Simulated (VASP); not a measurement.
# CaS: relaxation of the atoms with PBE+D3(BJ)

CaS, a slab with vacuum:

```xyz
12
Lattice="3.9885 0.0000 0.0000 0.0000 3.9885 0.0000 0.0000 0.0000 28.1014" Properties=species:S:1:pos:R:3 pbc="T T T"
Ca    0.0000    0.0000    7.0000
Ca    1.9942    1.9942    9.8203
Ca    0.0000    0.0000   12.6406
Ca    1.9942    1.9942   15.4609
Ca    0.0000    0.0000   18.2812
Ca    1.9942    1.9942   21.1014
S     1.9942    1.9942    7.0000
S     0.0000    0.0000    9.8203
S     1.9942    1.9942   12.6406
S     0.0000    0.0000   15.4609
S     1.9942    1.9942   18.2812
S     0.0000    0.0000   21.1014
```

The cell was built by a generator and needn't be a form met in nature.

```json
{"Program": "VASP 6.6.1", "Task": "relaxation of the atoms", "Functional": "PBE", "Dispersion": "D3(BJ)", "Potentials or basis": "VASP PAW PBE potentials, release 64 (Ca_sv, S)", "Cutoff": "520 eV", "k mesh": "7 × 7 × 1", "Occupations": "gaussian, width 0.03 eV", "Spin": "no spin polarisation", "Dipole correction": "yes", "Further INCAR settings": "ALGO = Fast; EDIFF = 1e-06; IBRION = 2; EDIFFG = -0.01; NSW = 90"}
```

```
Energy gained by relaxing    : 3.0 meV/atom
Ionic steps                  : 7
Largest force after relaxing : 0.005 eV/Å
Band gap on the k mesh       : 2.35 eV, direct
Dispersion energy per atom   : -0.299 eV
```

Forces on the atoms (eV/Å):
```
Ca   0.000  0.000  0.002
Ca   0.000  0.000  0.000
Ca   0.000  0.000  0.005
Ca   0.000  0.000 -0.005
Ca   0.000  0.000  0.000
Ca   0.000  0.000 -0.002
S    0.000  0.000  0.000
S    0.000  0.000 -0.005
S    0.000  0.000  0.003
S    0.000  0.000 -0.003
S    0.000  0.000  0.005
S    0.000  0.000  0.000
```

The path:
```
step  energy change (eV)  largest force (eV/Å)  pressure (GPa)
   1              0.0000                0.3761           -0.51
   2             -0.0190                0.2425           -0.48
   3             -0.0308                0.1449           -0.45
   4             -0.0344                0.0639           -0.45
   5             -0.0352                0.0447           -0.45
   6             -0.0356                0.0231           -0.45
   7             -0.0357                0.0045           -0.45
```

Final structure:
```yaml
crystal:
  lattice:
    - [3.98849, 0.00000, 0.00000]
    - [0.00000, 3.98849, 0.00000]
    - [0.00000, 0.00000, 28.10145]
  atoms:
    - { symbol: Ca, position: [0.00000, 0.00000, 0.25113] }
    - { symbol: Ca, position: [0.50000, 0.50000, 0.34876] }
    - { symbol: Ca, position: [0.00000, 0.00000, 0.44997] }
    - { symbol: Ca, position: [0.50000, 0.50000, 0.55003] }
    - { symbol: Ca, position: [0.00000, 0.00000, 0.65124] }
    - { symbol: Ca, position: [0.50000, 0.50000, 0.74887] }
    - { symbol: S, position: [0.50000, 0.50000, 0.24745] }
    - { symbol: S, position: [0.00000, 0.00000, 0.34972] }
    - { symbol: S, position: [0.50000, 0.50000, 0.44961] }
    - { symbol: S, position: [0.00000, 0.00000, 0.55039] }
    - { symbol: S, position: [0.50000, 0.50000, 0.65028] }
    - { symbol: S, position: [0.00000, 0.00000, 0.75255] }
```

Levels at points of the mesh, in eV from the valence-band top:
| k point | band 46 | band 47 | band 48 | band 49 | band 50 | band 51 |
| --- | --- | --- | --- | --- | --- | --- |
| (0.00, 0.00, 0.00) | -0.06 | 0.00 | 0.00 | 2.35 | 2.55 | 2.88 |

It took 17 min on 4 MPI ranks on Intel(R) Xeon(R) Platinum 8259CL CPU @ 2.50GHz (Skylake/Cascade Lake) (shared host), peak memory 0.62 GiB a rank.

As with any semilocal functional, this PBE gap is likely too small.
